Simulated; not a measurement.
An input (plane waves, PAW) for PbO-type CeN that has something wrong with it:

```yaml
crystal:
  lattice:
    - [4.1347151721, 0.0, 0.0]
    - [0.0, 4.1347151721, 0.0]
    - [0.0, 0.0, 5.8322761852]
  atoms:
    - { symbol: Ce, position: [0.5, 0.0, 0.1729367008], spin: 1.0 }
    - { symbol: Ce, position: [0.0, 0.5, 0.8270632992], spin: 1.0 }
    - { symbol: "N", position: [0.0, 0.0, 0.0] }
    - { symbol: "N", position: [0.5, 0.5, 0.0] }
basis:
  ecutwfc: 420
  ecutrho_ratio: 4
kpoints:
  mp_grid: { grid: [8, 8, 6] }
hamiltonian:
  xc: pbe
scf:
  occupations: { method: fermi_dirac, width: 0.3 }
  n_extra_bands: 0
  max_iter: 80
output:
  forces: true
  stress: true
magnetization:
  spin_polarized: true
```

Launched as:
```sh
dft run input.yaml --threads 2 --pin off --max-ram 2662MiB --backend cpu --events-out ev --progress --plain --runs-dir out
```

Problem. What is wrong with it?

Solution. Too few bands. Against the sound input: scf.n_extra_bands: 0; scf.occupations: {"method": "gaussian", "width": 0.05} → {"method": "fermi_dirac", "width": 0.3} (the cap on iterations is only a precaution).

What the program printed:

```
Error: inconsistent input (scf.n_extra_bands): n_bands = 17 cannot host the net starting moment |Σ_I m_I| = 2.0000 μB: with N_el = 34 the majority spin channel must hold (N_el + |M|)/2 = 18.0000 electrons at no more than one per band — at least 18 bands (17 bands cap the reachable moment at 2·n_bands − N_el = 0.0000 μB); raise scf.n_extra_bands until at least 18 bands are solved (omitted, it auto-derives to 36)
```

The input was refused before any iteration. Run time: 0.05 s on 2 threads of Arm Neoverse V2, on a shared host, peak memory 0.075 GiB. The run before the change (PBE, 420 eV, 8×8×6 mesh) gave:

| run | P (GPa) | gap on the mesh (eV) | cell moment (μB) | largest force component (eV/Å) |
| --- | --- | --- | --- | --- |
| sound | 0.0 | metal | 1.63 | 0.002 |

The two runs also differ in their start: the sound one had the moments 0.49, 0.49, 0.00, 0.00 μB typed, and went on from the state of an earlier run.

The start was a prototype's sites filled with these elements. The Crystallography Open Database lists the compound in space group Fm-3m (rock salt), so this is a trial structure.

Of that run: The moments were started parallel, and the real magnetic order may be another.

The open shells may stand above their lowest state, and forces and pressures are less sure for it.
